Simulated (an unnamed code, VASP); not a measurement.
**One calculation of Cr, two programs**

```
Cr
1.0
    -1.41496    1.41496    1.41496
     1.41496   -1.41496    1.41496
     1.41496    1.41496   -1.41496
Cr
1
Cartesian
  0.0000 0.0000 0.0000
```

Alike in both runs: task single point; functional r2SCAN; k mesh 15 × 15 × 15; occupations gaussian, width 0.03 eV; no spin polarisation.

|  | VASP | unnamed code |
| --- | --- | --- |
| version | VASP 6.6.1 | unnamed code |
| potentials or method | VASP PAW PBE potentials, release 64 (Cr_pv) | plane waves (500 eV) with PAW, scalar-relativistic |
| plane-wave cutoff (eV) | 520 | 500 |
| valence electrons in the cell | 12 | 14 |

VASP gave:

```
pressure (GPa) : 0.6
```

Question: Which values does the unnamed code return?

Answer: Pressure (GPa): -0.1.

The two sets of potentials don't hold the same shells in valence.

Caveats: the PAW data sets were made with another functional, which shifts forces and pressure a little (VASP); the run has no spin polarisation. Spin polarisation is off, so any magnetic state and its effect on volume and gap are missing.

How long it took:

|  | VASP | unnamed code |
| --- | --- | --- |
| wall time | not given | 1.4 s |
| run on | 1 core | 2 threads |
| processor | Intel Xeon 6975P-C | Arm Neoverse V1 |
| launch command | `mpirun -np 1 vasp_std > vasp.out` | `dft run input.yaml --threads 2 --pin off --max-ram 5120MiB --backend cpu --events-out ev --progress --plain --runs-dir out` |

Each time is that of a single run on a host shared with other jobs, which can slow it. A run may also have computed things that aren't shown. The unnamed code was a development build. These times show the scale of the cost.
